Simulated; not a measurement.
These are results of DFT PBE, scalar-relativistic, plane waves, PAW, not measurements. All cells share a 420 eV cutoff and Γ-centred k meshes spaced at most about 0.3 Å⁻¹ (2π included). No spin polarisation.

Temperature and zero-point effects are left out.

Two forms of Mg3S2 were relaxed alike.

A.

```xyz
10
Lattice="6.0584 0.0000 0.0000 -3.0292 5.2467 0.0000 0.0000 0.0000 6.9936" Properties=species:S:1:pos:R:3 pbc="T T T"
Mg    2.4301    3.3742    1.7484
Mg    1.1080    4.8293    5.2452
Mg    4.7362    1.4551    1.7484
Mg   -1.7070    3.7916    5.2452
Mg    0.5991    1.8726    5.2452
Mg    1.9212    0.4175    1.7484
S     3.0292    1.7489    5.2452
S     0.0000    3.4978    1.7484
S     0.0000    0.0000    3.4968
S     0.0000    0.0000    0.0000
```

B.

```xyz
5
Lattice="1.8305 1.0568 8.5766 -1.8305 1.0568 8.5766 0.0000 -2.1137 8.5766" Properties=species:S:1:pos:R:3 pbc="T T T"
Mg    0.0000    0.0000    0.0000
Mg    0.0000    0.0000    5.5415
Mg    0.0000    0.0000   20.1883
S     0.0000    0.0000   10.0987
S     0.0000    0.0000   15.6311
```

Problem. Which is lower in energy, and by how much?

Solution. B is lower, by 201 meV/atom. A has space group P6_3/m (No. 176), 22.2 Å³/atom and a gap of 1.24 eV on its mesh; B has the anti-tetradymite type, space group R-3m (No. 166), 19.9 Å³/atom and a gap of 0.14 eV. Counting S atoms around Mg (those within 1.25 times the shortest such distance or 1.15 times the sum of covalent radii, 1.27 where that leaves under three; a slash parts the counts of unlike sites), A has Mg 3 and B has Mg 3/6. The denser one is the lower, and pressure would at first widen the difference. In A, Mg has 1 S at 2.43 Å and 2 S at 2.63 Å; S on a site of symmetry -6 is surrounded by 3 Mg at 2.43 Å; around S on a site of symmetry -3 lie 6 Mg at 2.63 Å. In B, Mg on a site of symmetry -3m has 6 S at 2.60 Å; Mg on a site of symmetry 3m is surrounded by 3 S at 2.60 Å; S is surrounded by 6 Mg at 2.60 Å. Both come from invented guesses.

Kohn–Sham gaps at this level usually fall short of measured ones. Cells relaxed within their symmetry can be saddle points.
